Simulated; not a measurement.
Energy, volume and coordination in Ge3P5

Method: DFT PBE, scalar-relativistic, plane waves, PAW. All cells share a 420 eV cutoff and Γ-centred k meshes spaced about 0.3 Å⁻¹ or finer (0.25 for metals, 2π included). No spin polarisation.

All energies are static (0 K, no zero-point motion). Rows are sorted by volume; energies count from the lowest form computed. Coordination counts P atoms around Ge (those within 1.25 times the shortest such distance or 1.15 times the sum of covalent radii, 1.27 where that leaves under three; a plus sign parts nearer from farther groups; a slash parts the counts of unlike sites). The table shows 5 of 6 forms computed.

```tsv
row	form	source	atoms	coordination	V (Å³/atom)	gap on mesh (eV)	ΔE (meV/atom)
1	Pm-3m	invented	8	Ge 6	16.8	0	54
2	I4/mmm	invented	8	Ge 4/5	16.8	0	102
3	R3m	invented	8	Ge 3+3	17.8	0	0
4	R3m	invented	8	Ge 3+1	22.3	0	?
5	P-3m1	invented	16	Ge 3	24.7	0.58	6
```

The cell of row 4:

```
Ge P
1.0
     3.56982    2.06104    4.03961
    -3.56982    2.06104    4.03961
     0.00000   -4.12207    4.03961
Ge P
3 5
Direct
  0.99633 0.48978 0.48978
  0.48978 0.48978 0.99633
  0.48978 0.99633 0.48978
  0.02005 0.02005 0.02005
  0.26306 0.77032 0.26306
  0.77032 0.26306 0.26306
  0.26306 0.26306 0.77032
  0.74762 0.74762 0.74762
```

Problem. Estimate the missing energy, and say where the row ranks.

Solution. 80 meV/atom, which puts it above row 1 and below row 2. Counting P atoms around Ge, row 4 has Ge 3+1 and the lowest form (row 3) has Ge 3+3. Row 4 and the lowest form (row 3) both hold P–P units of three or more atoms.

An observed structure of this formula, if there is one, may be missing.

For metals, differences of a few meV/atom aren't resolved. Weakly bound directions are ill-defined at this level, which has no dispersion term (P-3m1), and this can change margins and order among such cells. Kohn–Sham gaps at this level usually fall short of measured ones. In R3m at 17.8 Å³/atom, Pm-3m, R3m at 22.3 Å³/atom, I4/mmm an odd number of electrons in the primitive cell allows no gap without spin; a larger cell or a magnetic state could open one. Cells relaxed within their symmetry can be saddle points. Some types were kept out of the candidates beforehand, so the set may lack a known form.

Energy doesn't follow density: the compact R3m form and the far more open P-3m1 form lie only 6 meV/atom apart, too little to settle which is the ground state, while the other three lie well above both. Among the dense forms, Ge 3+3 in R3m beats the even sixfold surroundings in Pm-3m. This suggests a Peierls-like splitting into short and long p bonds, as in the heavier group 15 elements.

The open forms differ in how well they satisfy valence. In P-3m1, three P neighbours plus a Ge–Ge bond, which the coordination column wouldn't count, would give germanium its usual four bonds and account for the gap. In row 4, phosphorus-like threefold bonding leaves the network short of electrons, since germanium brings one fewer than phosphorus. The weak fourth Ge–P contact probably repairs this only in part, consistent with the 80 meV/atom. None of this shows that Ge3P5 would survive against separation into neighbouring phosphides or the elements.

Wall time of the runs, where recorded: PBE cell relaxation (12 runs, 8 to 16 atoms), 7.4 to 95 s each on one thread; PBE phonon run, 3.5 min on 3 threads. They ran on Intel Xeon Platinum 8488C (Sapphire Rapids). Launch command of the longest: `dft run input.yaml --threads 3 --pin off --max-ram 7680MiB --backend cpu --events-out ev --progress --plain --runs-dir out`. Each time covers all that its run computed. The hosts were shared, so the times are rough. The program was a development build.
